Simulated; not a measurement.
Space group P3m1 (No. 156). a = 3.602 Å, b = 3.602 Å, c = 15.123 Å, α = 90.00°, β = 90.00°, γ = 120.00°
```
atom  site  symmetry       x       y       z
  Ga    1b       3m. 0.3333  0.6667  0.4183
  Ga    1b       3m. 0.3333  0.6667  0.5817
  Pt    1a       3m. 0.0000  0.0000  0.0000
   S    1c       3m. 0.6667  0.3333  0.9197
   S    1b       3m. 0.3333  0.6667  0.0803
   S    1a       3m. 0.0000  0.0000  0.3458
   S    1a       3m. 0.0000  0.0000  0.6542
```

Equation of state of this Ga2PtS4 structure (not necessarily the ground state), with shape and atoms relaxed at each volume where symmetry leaves them free. Theory: DFT PBE, scalar-relativistic, plane waves, PAW.

Plane waves to 420 eV, a k mesh through Γ of 12×12×2 on the computed 7-atom cell and Gaussian smearing (0.02 eV); no spin polarisation.

```
V (Å³/atom)  E − E(largest V) (meV/atom)  P (GPa)  gap on mesh (eV)
     21.359                         8.83     1.43              1.31
     22.088                         3.93     0.78              1.38
     22.816                         1.35     0.40              1.45
     23.544                         0.12     0.18              1.49
     24.272                        -0.36     0.02              1.53
     25.000                        -0.43    -0.01              1.56
     25.728                        -0.30    -0.04              1.59
     26.699                         0.00    -0.06              1.61
```

Task: Fit a third-order Birch–Murnaghan equation, E = E0 + (9V0B0/16)·[(x − 1)³B0' + (x − 1)²(6 − 4x)] with x = (V0/V)^(2/3), to E(V).

Result: V0 = 24.57 Å³/atom, B0 = 3 GPa, B0' = 29.3. B0' is unusual or poorly fixed by this range.

Spin-orbit coupling is left out, which matters for the bands of heavy elements. The cell holds layers, chains or molecules and no dispersion correction was added, so their binding is poorly described.

The slope of the tabulated pressures gives B = 2 GPa at V0, so the fit is only rough here.

The cell was found from a proposed guess, not taken from experiment.

Time and hardware: of two of the runs behind this (PBE cell relaxation; inputs of 7 atoms), the shorter needed 16 s of wall time and the longer 59 s, on one thread of Arm Neoverse V1. Launch command: `dft run input.yaml --threads 1 --pin off --max-ram 2560MiB --backend cpu --events-out ev --progress --plain --runs-dir out`. The hosts were shared, and the program was a development build.
